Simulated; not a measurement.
Energy ranking of Al4Ni3Pd structures

Level of theory: DFT PBE, scalar-relativistic, plane waves, PAW. All cells share a 420 eV cutoff and Γ-centred k meshes spaced at most about 0.3 Å⁻¹ (about 0.25 or finer for metals, 2π included). No spin polarisation.

Energies over the elements count from the elements' standard structures at the same level, with no fitted energy shifts.

These are static total energies at zero pressure. Larger cells and other orderings weren't all tried, so the list isn't exhaustive. The k mesh leaves some 4 meV/atom of noise in the energy of each metallic cell.

Invented guesses were relaxed alike, and ends that match in structure were merged. ΔE counts from the first row. Coordination counts all near atoms (those within 1.25 times the shortest distance at each site; a plus sign parts nearer from farther groups; a slash parts the counts of unlike sites). The ends were matched against large subsets of the Crystallography Open Database and the Materials Project, so a missing match doesn't prove that a structure is unreported.

```tsv
#	reached from	type and space group	atoms	Å³/atom	coordination	ΔE (meV/atom)	gap on mesh (eV)	in databases	checks
1	Ni/Pd ordered on a cell of AlPd	P4/mmm (No. 123)	8	12.7	Al 13/8+6, Ni 8+6, Pd 8+6	0	0.00	no match	no imaginary mode at Γ (other wave vectors untested)
2	Ni/Pd ordered on a cell of AlPd	P4/mmm (No. 123)	8	12.8	Al 14, Ni 8+6, Pd 8+6	9	0.00	no match	-
3	Ni/Pd ordered on a cell of AlNi	Im-3m (No. 229)	8	12.8	Al 8+6, Ni 8+6, Pd 8+6	25	0.00	no match	-
```

The lowest: Space group P4/mmm (No. 123), tetragonal, a = 2.926 Å, c = 11.897 Å. Around Al on its first site lie 4 Ni at 2.51 Å, 4 Pd at 2.66 Å and 5 Al at 2.85–2.93 Å; around Al on its second site lie 8 Ni at 2.51 Å and 6 Al at 2.85–2.93 Å; Ni on a site of symmetry 4mm has 8 Al at 2.51 Å, 5 Ni at 2.85–2.93 Å and 1 Pd at 3.10 Å; Ni on a site of symmetry 4/mmm has 8 Al at 2.51 Å and 6 Ni at 2.85–2.93 Å; around Pd lie 8 Al at 2.66 Å, 4 Pd at 2.93 Å and 2 Ni at 3.10 Å. Its energy over the elements is −0.70 eV/atom. Whether it is stable depends on the other phases of the system, which aren't compared here. An observed structure of this formula, if there is one, may be missing.

```
Al Ni Pd
1.0
     2.92566    0.00000    0.00000
     0.00000    2.92566    0.00000
     0.00000    0.00000   11.89746
Al Ni Pd
4 3 1
Cartesian
  0.0000 0.0000 10.2291
  0.0000 0.0000 1.6684
  0.0000 0.0000 4.5199
  0.0000 0.0000 7.3776
  1.4628 1.4628 3.0964
  1.4628 1.4628 5.9487
  1.4628 1.4628 8.8011
  1.4628 1.4628 0.0000
```

The second: Space group P4/mmm (No. 123), tetragonal, a = 5.889 Å, c = 2.941 Å. Al is surrounded by 6 Ni at 2.49–2.55 Å, 2 Pd at 2.61 Å and 6 Al at 2.83–3.06 Å; around Ni on a site of symmetry mmm lie 8 Al at 2.55 Å, 4 Ni at 2.94 Å and 2 Pd at 2.94 Å; Ni on a site of symmetry 4/mmm has 8 Al at 2.49 Å and 6 Ni at 2.94 Å; Pd has 8 Al at 2.61 Å, 2 Pd at 2.94 Å and 4 Ni at 2.94 Å. Counting all near atoms, the first has Al 13/8+6, Ni 8+6, Pd 8+6 and the second has Al 14, Ni 8+6, Pd 8+6. Shaken at random and relaxed again, row 2 came back. Cells without such a test can be saddle points.

```yaml
crystal:
  lattice:
    - [5.88946, 0.00000, 0.00000]
    - [0.00000, 5.88946, 0.00000]
    - [0.00000, 0.00000, 2.94076]
  atoms:
    - { symbol: Al, position: [0.25940, 0.74060, 0.00000] }
    - { symbol: Al, position: [0.25940, 0.25940, 0.00000] }
    - { symbol: Al, position: [0.74060, 0.74060, 0.00000] }
    - { symbol: Al, position: [0.74060, 0.25940, 0.00000] }
    - { symbol: Ni, position: [0.50000, 0.00000, 0.50000] }
    - { symbol: Ni, position: [0.50000, 0.50000, 0.50000] }
    - { symbol: Ni, position: [0.00000, 0.50000, 0.50000] }
    - { symbol: Pd, position: [0.00000, 0.00000, 0.50000] }
```

Some candidate types were left out of the draw beforehand, so a known form may be missing.
